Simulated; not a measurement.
# LaGe: what a guessed cell relaxes into

Aim: relax a trial structure of LaGe and see where it ends.

Method: DFT PBE, scalar-relativistic, plane waves, PAW.

1 further run of the same task is left out (it didn't finish).

## Step 1: Starting point

Symmetry: Fd-3m, No. 227, cubic system. The conventional cell has a = 7.344 Å, b = 7.344 Å, c = 7.344 Å, α = 90.00°, β = 90.00°, γ = 90.00°. Around La (site symmetry -43m) lie 4 La at 3.18 Å and 4 Ge at 3.18 Å. Ge (site symmetry -43m) has 4 La at 3.18 Å and 4 Ge at 3.18 Å as nearest neighbours.

Structure file:

```xyz
4
Lattice="0.0000 3.6718 3.6718 3.6718 0.0000 3.6718 3.6718 3.6718 0.0000" Properties=species:S:1:pos:R:3 pbc="T T T"
La    0.0000    0.0000    0.0000
La    1.8359    1.8359    1.8359
Ge    3.6718    3.6718    3.6718
Ge    5.5077    5.5077    5.5077
```

Recipe of the guess: species swapped into a database cell of LiGa (Fd-3m, No. 227), with La on the Li sites and Ge on the Ga sites. The dimensions are guesses.

## Step 2: Probe: one point on a coarse mesh

File input.yaml:

```yaml
crystal:
  lattice:
    - [0.0, 3.6718197, 3.6718197]
    - [3.6718197, 0.0, 3.6718197]
    - [3.6718197, 3.6718197, 0.0]
  atoms:
    - { symbol: La, position: [0.0, 0.0, 0.0] }
    - { symbol: La, position: [0.25, 0.25, 0.25] }
    - { symbol: Ge, position: [0.5, 0.5, 0.5] }
    - { symbol: Ge, position: [0.75, 0.75, 0.75] }
basis:
  ecutwfc: 420
kpoints:
  mp_grid: { grid: [4, 4, 4] }
hamiltonian:
  xc: pbe
scf:
  occupations: { method: gaussian, width: 0.1 }
  lower_state_search: "off"
output:
  forces: true
  stress: true
  eigenvalues: true
```

Command:

```bash
$ dft run input.yaml --threads 1 --pin off --max-ram 2560MiB --backend cpu --events-out ev --progress --plain --runs-dir out
```

What it wrote (excerpt; [...] marks lines left out):

```text
[...]
SCF converged after 6 iterations
Free energy (F): -21090.737903 eV
[...]
E sigma→0 (E₀):  -21090.725554 eV
Entropy (-TS):   -0.024698 eV (-6.174 meV/atom)
Fermi energy:    12.360244 eV
[...]
--- Forces (eV/Å), atoms counted from 1 ---
  atom   1  La     0.00000000     0.00000000    -0.00000000
  atom   2  La    -0.00000000    -0.00000000    -0.00000000
  atom   3  Ge    -0.00000000     0.00000000    -0.00000000
  atom   4  Ge    -0.00000000    -0.00000000     0.00000000
[...]
--- Stress (GPa, compression-positive) ---
        1.868305       0.000000      -0.000000
        0.000000       1.868305      -0.000000
       -0.000000      -0.000000       1.868305
  P = ⅓ Tr σ = 1.8683 GPa (18.683 kbar)
--- Band table (eV; the first three rows and the last of 8) ---
[...]
```

Run time: 2 s. Hardware: 1 thread of Arm Neoverse V1, shared host; peak memory 0.35 GiB.

The probe gives pressure 1.9 GPa, largest force 0.00 eV/Å, gap on this mesh none (metal). The relaxation goes to the converged mesh at once.

## Step 3: Final relaxation

Edit input.yaml of step 2 so:

```diff
@@ -13,3 +13,3 @@
 kpoints:
-  mp_grid: { grid: [4, 4, 4] }
+  mp_grid: { grid: [12, 12, 12] }
 hamiltonian:
@@ -18,3 +18,2 @@
   occupations: { method: gaussian, width: 0.1 }
-  lower_state_search: "off"
 output:
@@ -23 +22,10 @@
   eigenvalues: true
+  write_density: true
+  write_potential: true
+  elf: true
+  volumetric_format: npy
+relax:
+  adjacent_minimum: "off"
+  f_tol: 0.01
+  max_steps: 80
+  cell: { stress_tol: 0.05 }
```

Command:

```bash
$ dft run input.yaml --threads 1 --pin off --max-ram 2560MiB --backend cpu --events-out ev --progress --plain --runs-dir out
```

What it wrote:

```text
Warning: RAYON_NUM_THREADS=1 ignored (pool sized by the plan → 1); use --threads N
Engine: dft, aarch64-unknown-linux-gnu
Pseudopotentials: kind: paw
Pseudopotential: La, paw, valence charge 11, recommended cutoff 420 eV (normal), La.paw
Pseudopotential: Ge, paw, valence charge 14, recommended cutoff 420 eV (normal), Ge.paw
Functional definition: PBE
  parameter kappa = 0.804
  parameter beta = 0.06672455060314922
  exchange = pbe_x(kappa = kappa, mu = beta*pi^2/3)
  correlation = pbe_c(beta = beta)
Crystal: 4 atoms, lattice volume = 99.009 Å³
Basis set: ecut = 420 eV, 1917 PW (Γ), exchange–correlation on 72×72×72 points (8 copies of the dense FFT grid, shifted against one another)
Bands: 30, of which v1, the nominal top of the filled ones, is band 25 counted from 1 (24 counted from 0)
Symmetry: 48 space group operations
Space group: Fd-3m (ITA 227), of the structure as read, at distance tolerance 4.6e-5 Å
k-points: 72 of 1728
Non-local potential: La, projectors of the file, l = 0: 3, l = 1: 2, l = 2: 2, l = 3: 3
Non-local potential: Ge, projectors of the file, l = 0: 2, l = 1: 2, l = 2: 3, l = 3: 1
PAW form: soft (Blöchl's): semilocal exchange-correlation on the pseudo side does not see the compensation charge
PAW one-centre angular grid: La, 590 points (default); XC on 64 Gauss nodes
PAW one-centre angular grid: Ge, 590 points (default); XC on 64 Gauss nodes
Initial density: superposition of atomic densities (neutral atoms: chi_scale 0, normalization atom), corrected by the library's trained network
Initial wavefunctions: pseudopotential atomic-orbital guess
Functional: x = pbe(κ = 0.804, μ = 0.2195149727645171), c = pbe(β = 0.06672455060314922)
SCF iter   1: F=—  HF=-21090.783321 eV  |F-HF|=—  |Δ(HF+E_count)|=         —  Δρ=2.94e-3  dr2=1.89e-2  ethr=1.77e-3  ⟨swp⟩=4.9  Hψ=8486  notcnv=0
preconditioner: auto → Kerker (q_TF=auto, 2.435 Å⁻¹)  [metal: Δε(μ)=0.019 eV  Ē_g=16.927 eV  σ=0.100 eV  W_gap=0.11  n_scr=26 (ndim 8)  ℏωp=25.3 eV  f_vac=0.000  D(μ)=3.21/eV (n_scr^D=26)]
SCF iter   2: F=—  HF=-21090.777002 eV  |F-HF|=—  |Δ(HF+E_count)|=   6.32e-3  Δρ=1.64e-3  dr2=4.44e-3  ethr=3.77e-5  ⟨swp⟩=2.1  Hψ=4614  notcnv=0  defer=24
SCF iter   3: F=—  HF=-21090.776377 eV  |F-HF|=—  |Δ(HF+E_count)|=   6.25e-4  Δρ=5.31e-4  dr2=2.54e-4  ethr=8.88e-6  ⟨swp⟩=2.6  Hψ=3917  notcnv=0  defer=24
SCF iter   4: F=—  HF=-21090.776271 eV  |F-HF|=—  |Δ(HF+E_count)|=   1.06e-4  Δρ=1.56e-4  dr2=1.59e-5  ethr=5.07e-7  ⟨swp⟩=2.0  Hψ=3837  notcnv=0  defer=24
SCF iter   5: F=—  HF=-21090.776296 eV  |F-HF|=—  |Δ(HF+E_count)|=   2.49e-5  Δρ=5.33e-5  dr2=2.09e-6  ethr=3.19e-8  ⟨swp⟩=2.0  Hψ=3915  notcnv=0  defer=23
SCF iter   6: F=—  HF=-21090.776297 eV  |F-HF|=—  |Δ(HF+E_count)|=   9.85e-7  Δρ=1.00e-5  dr2=1.06e-7  ethr=4.19e-9  ⟨swp⟩=2.9  Hψ=3875  notcnv=0  defer=23
SCF iter   7: F=-21090.776297 eV  HF=-21090.776297 eV  |F-HF|=5.17e-10  |Δ(HF+E_count)|=   4.77e-9  Δρ=2.66e-6  dr2=5.92e-9  ethr=2.00e-10  ⟨swp⟩=11.9  Hψ=15720  notcnv=0
SCF 1 converged in 7 iterations: F = -21090.776297 eV  dr2 = 5.92e-9
relax step   1: F+E_penalty+E_count = -21090.77629711 eV  Δ(F+E_penalty+E_count) = +0.000e0 eV  max|allowed force component| = 6.129e-17 eV/Å  Δτ_max = 0.0000 Å  P = +1.700 GPa  Ω = 99.009 Å³  (7 SCF iters, dr2 threshold 1.00e-7 eV, accepted)
Crystal: 4 atoms, lattice volume = 103.198 Å³
Basis set: ecut = 420 eV, 1989 PW (Γ), exchange–correlation on 72×72×72 points (8 copies of the dense FFT grid, shifted against one another)
Initial density: handed on by an earlier stage of this run
Initial wavefunctions: those handed on with the density
iter 1 solved again at ethr=5.41e-5 eV; its pass at ethr=3.10e-3 eV (dr2=2.71e-2 eV) is discarded
SCF iter   1: F=—  HF=-21090.795443 eV  |F-HF|=—  |Δ(HF+E_count)|=         —  Δρ=3.01e-3  dr2=2.78e-2  ethr=5.41e-5  ⟨swp⟩=1.3  Hψ=13886  notcnv=0
preconditioner: auto → Kerker (q_TF=auto, 2.418 Å⁻¹)  [metal: Δε(μ)=0.004 eV  Ē_g=16.895 eV  σ=0.100 eV  W_gap=0.02  n_scr=26 (ndim 8)  ℏωp=24.8 eV  f_vac=0.000  D(μ)=3.42/eV (n_scr^D=26)]
SCF iter   2: F=—  HF=-21090.790021 eV  |F-HF|=—  |Δ(HF+E_count)|=   5.42e-3  Δρ=1.64e-3  dr2=7.15e-3  ethr=5.41e-5  ⟨swp⟩=2.0  Hψ=2476  notcnv=0
SCF iter   3: F=—  HF=-21090.788226 eV  |F-HF|=—  |Δ(HF+E_count)|=   1.79e-3  Δρ=4.77e-4  dr2=2.63e-4  ethr=1.43e-5  ⟨swp⟩=2.6  Hψ=3707  notcnv=0
SCF iter   4: F=—  HF=-21090.788114 eV  |F-HF|=—  |Δ(HF+E_count)|=   1.13e-4  Δρ=1.34e-4  dr2=1.25e-5  ethr=5.25e-7  ⟨swp⟩=2.2  Hψ=3937  notcnv=0
SCF iter   5: F=—  HF=-21090.788121 eV  |F-HF|=—  |Δ(HF+E_count)|=   6.89e-6  Δρ=6.13e-5  dr2=3.18e-6  ethr=2.51e-8  ⟨swp⟩=2.9  Hψ=4360  notcnv=0
SCF iter   6: F=-21090.788121 eV  HF=-21090.788121 eV  |F-HF|=1.06e-8  |Δ(HF+E_count)|=   3.72e-7  Δρ=1.33e-5  dr2=1.77e-7  ethr=8.00e-10  ⟨swp⟩=11.4  Hψ=20560  notcnv=0
SCF 2 converged in 6 iterations: F = -21090.788121 eV  dr2 = 1.77e-7
relax step   2: F+E_penalty+E_count = -21090.78812097 eV  Δ(F+E_penalty+E_count) = -1.182e-2 eV  max|allowed force component| = 1.376e-16 eV/Å  Δτ_max = 0.0000 Å  P = -0.677 GPa  Ω = 103.198 Å³  energy of the carried Pulay correction = -3.806e-4 eV  (6 SCF iters, dr2 threshold 4.00e-7 eV, accepted)
Crystal: 4 atoms, lattice volume = 101.969 Å³
iter 1 solved again at ethr=3.60e-6 eV; its pass at ethr=3.10e-3 eV (dr2=1.80e-3 eV) is discarded
SCF iter   1: F=—  HF=-21090.791535 eV  |F-HF|=—  |Δ(HF+E_count)|=         —  Δρ=8.51e-4  dr2=2.18e-3  ethr=3.60e-6  ⟨swp⟩=2.0  Hψ=13013  notcnv=0
preconditioner: auto → Kerker (q_TF=auto, 2.423 Å⁻¹)  [metal: Δε(μ)=0.008 eV  Ē_g=16.787 eV  σ=0.100 eV  W_gap=0.04  n_scr=26 (ndim 8)  ℏωp=24.9 eV  f_vac=0.000  D(μ)=3.39/eV (n_scr^D=26)]
SCF iter   2: F=—  HF=-21090.791110 eV  |F-HF|=—  |Δ(HF+E_count)|=   4.24e-4  Δρ=4.61e-4  dr2=5.45e-4  ethr=3.60e-6  ⟨swp⟩=2.0  Hψ=2520  notcnv=0
SCF iter   3: F=—  HF=-21090.790970 eV  |F-HF|=—  |Δ(HF+E_count)|=   1.41e-4  Δρ=1.26e-4  dr2=2.17e-5  ethr=1.09e-6  ⟨swp⟩=2.4  Hψ=3229  notcnv=0
SCF iter   4: F=—  HF=-21090.790986 eV  |F-HF|=—  |Δ(HF+E_count)|=   1.66e-5  Δρ=3.44e-5  dr2=8.10e-7  ethr=4.33e-8  ⟨swp⟩=2.0  Hψ=3848  notcnv=0
SCF iter   5: F=-21090.790987 eV  HF=-21090.790987 eV  |F-HF|=5.86e-8  |Δ(HF+E_count)|=   4.41e-7  Δρ=1.54e-5  dr2=1.83e-7  ethr=8.00e-10  ⟨swp⟩=12.3  Hψ=20378  notcnv=0
SCF 3 converged in 5 iterations: F = -21090.790987 eV  dr2 = 1.83e-7
  Residual-converged pass: ⟨swp⟩=1.0  Hψ=2450  notcnv=0  max |occ|·‖R‖ = 7.0e-9 eV (tolerance 1.0e-8 eV)  dr2=1.83e-7  dr2_onsite=1.31e-7  max |Δocc| = 6.2e-10
relax step   3: F+E_penalty+E_count = -21090.79098665 eV  Δ(F+E_penalty+E_count) = -2.866e-3 eV  max|allowed force component| = 1.700e-16 eV/Å  Δτ_max = 0.0000 Å  P = -0.034 GPa  Ω = 101.969 Å³  energy of the carried Pulay correction = -2.706e-4 eV  (5 SCF iters, dr2 threshold 4.00e-7 eV, accepted)
Initial wavefunctions: pseudopotential atomic-orbital guess (no wavefunctions were taken with the density)
iter 1 solved again at ethr=7.18e-8 eV; its pass at ethr=3.10e-3 eV (dr2=3.59e-5 eV) is discarded
SCF iter   1: F=—  HF=-21090.788468 eV  |F-HF|=—  |Δ(HF+E_count)|=         —  Δρ=7.23e-4  dr2=1.13e-5  ethr=7.18e-8  ⟨swp⟩=4.0  Hψ=15463  notcnv=0
preconditioner: auto → Kerker (q_TF=auto, 2.423 Å⁻¹)  [metal: Δε(μ)=0.007 eV  Ē_g=16.812 eV  σ=0.100 eV  W_gap=0.04  n_scr=26 (ndim 8)  ℏωp=24.9 eV  f_vac=0.000  D(μ)=3.38/eV (n_scr^D=26)]
SCF iter   2: F=—  HF=-21090.790540 eV  |F-HF|=—  |Δ(HF+E_count)|=   2.07e-3  Δρ=3.67e-4  dr2=2.93e-6  ethr=2.26e-8  ⟨swp⟩=1.0  Hψ=2160  notcnv=0
SCF iter   3: F=—  HF=-21090.791245 eV  |F-HF|=—  |Δ(HF+E_count)|=   7.05e-4  Δρ=1.55e-5  dr2=4.86e-8  ethr=5.86e-9  ⟨swp⟩=1.6  Hψ=3207  notcnv=0
SCF iter   4: F=—  HF=-21090.791246 eV  |F-HF|=—  |Δ(HF+E_count)|=   9.84e-7  Δρ=2.26e-6  dr2=6.82e-9  ethr=9.72e-11  ⟨swp⟩=2.3  Hψ=3931  notcnv=0
SCF iter   5: F=—  HF=-21090.791246 eV  |F-HF|=—  |Δ(HF+E_count)|=  1.78e-10  Δρ=7.69e-7  dr2=8.28e-10  ethr=1.36e-11  ⟨swp⟩=2.1  Hψ=3816  notcnv=0
SCF iter   6: F=-21090.791246 eV  HF=-21090.791246 eV  |F-HF|=7.28e-12  |Δ(HF+E_count)|=  1.78e-10  Δρ=1.17e-7  dr2=1.59e-11  ethr=1.00e-12  ⟨swp⟩=5.5  Hψ=13588  notcnv=0
SCF 4 converged in 6 iterations: F = -21090.791246 eV  dr2 = 1.59e-11
relax step   4: F+E_penalty+E_count = -21090.79124611 eV  Δ(F+E_penalty+E_count) = -2.595e-4 eV  max|allowed force component| = 1.342e-16 eV/Å  Δτ_max = 0.0000 Å  P = -0.034 GPa  Ω = 101.969 Å³  stress off target by 3.40e-2 GPa  SCF on the basis re-selected at this cell (its energy is not comparable with the rows above)  (6 SCF iters)
basis re-selected at this cell: Δ(F+E_penalty+E_count) = -2.595e-4 eV, ΔP = +0.000 GPa vs the last step (what re-selecting the basis moved, of the pressure what is left beyond the Pulay correction that the steps carried, after the strain that the cell walked since its last selection, with what the two solves' SCF thresholds leave and, on support functions, any second-order correction that the steps lacked; it is no measure of the basis error at this ecutwfc). This SCF's stress stands 3.40e-2 GPa from its target on what of the cell is left free (relax.cell.stress_tol is 5.00e-2 GPa) and its largest allowed force component is 1.34e-16 eV/Å (relax.f_tol is 1.00e-2 eV/Å): within both
SCF converged after 6 iterations
Free energy (F): -21090.791246 eV
Harris-Foulkes:  -21090.791246 eV  (|F-HF|=7.28e-12)
Internal energy: -21090.774326 eV  (E = F + TS)
E sigma→0 (E₀):  -21090.782786 eV
Entropy (-TS):   -0.016921 eV (-4.230 meV/atom)
Fermi energy:    12.094241 eV
--- Per-component energies (eV) ---
  E_band       = -250.498630
  E_kinetic    = 611.011035
  E_local      = -5243.079487  (includes V_loc(G=0)·N_el)
  E_nonlocal   = 1023.366462
  E_hartree    = 2264.663457
  E_xc         = -431.478873
  E_vxc        = -426.645636  (∫ρ·V_xc dr)
  E_paw        = -14868.347214  (= ΣΔE_a)
  E_vpaw       = -744.478563  (= ΣTr[D̂ρ^β])
  E_aug_tail   = 0.000570  (compensation charges beyond the density's cutoff)
  E_ewald      = -4446.910274
  E_smearing   = -0.016921  (= −TS)
  E_closure    = 0.000000  (closes the sum)
  Σ components = -21090.791246   (vs F -21090.791246, Δ=0.00e0)
--- Forces (eV/Å), atoms counted from 1 ---
  atom   1  La     0.00000000     0.00000000     0.00000000
  atom   2  La    -0.00000000    -0.00000000    -0.00000000
  atom   3  Ge    -0.00000000    -0.00000000    -0.00000000
  atom   4  Ge     0.00000000     0.00000000     0.00000000
  max |Σ_I F_I| component: 1.85e-17 eV/Å
--- Stress (GPa, compression-positive) ---
       -0.033998      -0.000000      -0.000000
       -0.000000      -0.033998      -0.000000
       -0.000000      -0.000000      -0.033998
  P = ⅓ Tr σ = -0.0340 GPa (-0.340 kbar)
--- Band table (eV; the first three rows and the last of 72) ---
  k-point 0: bands = ["-20.8907", "-20.2278", "-11.9428", "-11.9428", "-11.9428", "-11.9352", "-11.9352", "-11.9176", "-11.9176", "-11.9176", "-11.9144", "-11.9144", "-4.9799", "-4.9799", "-4.9799", "-3.8754", "-3.8754", "-3.8754", "2.6019", "6.7523", "9.9151", "9.9151", "9.9151", "11.2695", "11.2695", "11.7670", "11.7670", "11.7670", "13.5572", "13.8224"]
  k-point 1: bands = ["-20.8826", "-20.2367", "-11.9431", "-11.9431", "-11.9425", "-11.9347", "-11.9347", "-11.9178", "-11.9178", "-11.9176", "-11.9142", "-11.9142", "-4.9921", "-4.9921", "-4.9851", "-3.8775", "-3.8612", "-3.8612", "2.6698", "6.6131", "9.7951", "9.7951", "10.1257", "11.4907", "11.4907", "11.5214", "11.7515", "11.7515", "13.6127", "13.7851"]
  k-point 2: bands = ["-20.8595", "-20.2623", "-11.9437", "-11.9437", "-11.9416", "-11.9338", "-11.9338", "-11.9184", "-11.9184", "-11.9177", "-11.9139", "-11.9139", "-5.0238", "-5.0238", "-5.0028", "-3.8775", "-3.8238", "-3.8238", "2.8579", "6.2865", "9.5764", "9.5764", "10.4031", "11.3582", "11.6949", "11.6949", "12.0054", "12.0054", "13.6695", "13.7276"]
  k-point 71: bands = ["-20.5680", "-20.5680", "-11.9462", "-11.9462", "-11.9317", "-11.9317", "-11.9251", "-11.9251", "-11.9227", "-11.9227", "-11.9103", "-11.9103", "-5.3383", "-5.3383", "-4.4319", "-4.4319", "-3.5129", "-3.5129", "4.3094", "4.3094", "9.5531", "9.5531", "11.7152", "11.7152", "11.8535", "11.8535", "13.4457", "13.4457", "13.4666", "13.4666"]
--- Relaxed structure (3 steps of the walk, 3 accepted, 1 SCFs on fresh bases) ---
  F+E_penalty+E_count = -21090.79124611 eV   max|allowed force component| = 1.342e-16 eV/Å   (the final SCF, on the basis selected at the relaxed cell)
  cell:  # Å, volume = 101.9691 Å³
    - [-1.020666710339398e-33, 3.7080547436094045, 3.7080547436094045]
    - [3.7080547436094045, -3.901144212685686e-34, 3.7080547436094045]
    - [3.7080547436094045, 3.7080547436094045, -7.579365898932191e-34]
  atoms:
    - { symbol: La, position: [-5.440492552086385e-34, 4.762992098700784e-34, 5.200089165401172e-34] }
    - { symbol: La, position: [0.25, 0.25, 0.25] }
    - { symbol: Ge, position: [0.5, 0.5, 0.5] }
    - { symbol: Ge, position: [0.7499999999999999, 0.7499999999999999, 0.7499999999999999] }
```

Run time: 74 s. Hardware: 1 thread of Arm Neoverse V1, shared host; peak memory 0.49 GiB.

Relaxation path:

```
step  energy from step 1 (eV/cell)  largest force component (eV/Å)  pressure (GPa)  volume (Å³)
   1                        0.0000                          0.0000            1.70        99.01
   2                       -0.0118                          0.0000           -0.68       103.20
   3                       -0.0147                          0.0000           -0.03       101.97
   4                       -0.0149                          0.0000           -0.03       101.97
```

Step 1 is the start. Step 4 repeats the geometry before it on a plane-wave basis chosen anew for that cell, so its energy need not be comparable with the rows above.

Lengths and angles in the start's conventional setting:

|  | before | after | change |
| --- | --- | --- | --- |
| a (Å) | 7.344 | 7.416 | +1.0 % |
| b (Å) | 7.344 | 7.416 | +1.0 % |
| c (Å) | 7.344 | 7.416 | +1.0 % |
| volume (Å³/atom) | 24.75 | 25.49 | +3.0 % |
| shortest distance (Å) | 3.180 | 3.211 | +1.0 % |
| space group (0.01 Å) | Fd-3m | Fd-3m | same |

Forces and stress were held to the start's 48 operations: a distortion of lower symmetry was not tested.

The maps below are laid out on this run's own conventional cell (a, b, c = 7.416, 7.416, 7.416 Å).

Density in a lattice plane of the grid's cell (edges 7.42 and 7.42 Å, at 0.000 of the third edge), which holds La and Ge.

Ten even steps from ' ' (0.09 e/Å³) to '@' (48.03 e/Å³):
```
                      ..::..                    
                                                
                                                
                                                
                                                
                                                
                                                
                                                
::..                                          ..
@@==                                          ==
::..                                          ..
                                                
                                                
                                                
                                                
                                                
                                                
                                                
                      ..::..                    
                      ==@@==                    
```
Columns run along the first of these edges and rows up along the second, over one cell in 24 and 20 even steps from the bottom left corner. Atoms in the plane (fractional): La at (0.00, 0.00), La at (0.50, 0.50), Ge at (0.00, 0.50), Ge at (0.50, 0.00).

ELF in the same plane.

Ten even steps from '0' (0.02) to '9' (0.81):
```
369931246531014564213996
999621235654445653212699
764211223566666532211246
111112222345554322221111
222222222222222222222222
554322221111111112222345
666532211246764211223566
445653212699999621235654
013564213996369931246541
202565214982028941256520
014564213996369931246531
445653212699999621235654
666532211246764211223566
554322221111111112222345
222222222222222222222222
111112222345554322221111
764211223566666532211246
999621235654445653212699
369931246541013564213996
028941256520202565214982
```
Columns run along the first of these edges and rows up along the second, over one cell in 24 and 20 even steps from the bottom left corner. Atoms in the plane (fractional): La at (0.00, 0.00), La at (0.50, 0.50), Ge at (0.00, 0.50), Ge at (0.50, 0.00).

Both are smooth fields of the valence electrons: close to the nuclei they are not physical.

Maxima of ELF outside the ion cores: 0.59 on the Ge–La line, 1.3 Å from Ge; 0.58 beside Ge, off the lines to its neighbours, 1.3 Å from Ge.

## Step 4: Results

| quantity | value |
| --- | --- |
| symmetry at the end (tolerance 0.05 Å) | space group Fd-3m (No. 227) |
| conventional cell | a = 7.416 Å, b = 7.416 Å, c = 7.416 Å, α = 90.00°, β = 90.00°, γ = 90.00° |
| volume | 25.49 Å³/atom |
| energy over the elements | -0.16 eV/atom |
| gap on the mesh | none (metal) |

**Reading.** The space group Fd-3m (No. 227) is kept, and the volume per atom grows by 3.0 % from the first guess. A negative formation energy is needed for stability but isn't enough; other structures and compounds were not set against it here. No finished test with a distortion of lower symmetry is shown, so the end may be a saddle point. Spin-orbit coupling is left out for La.
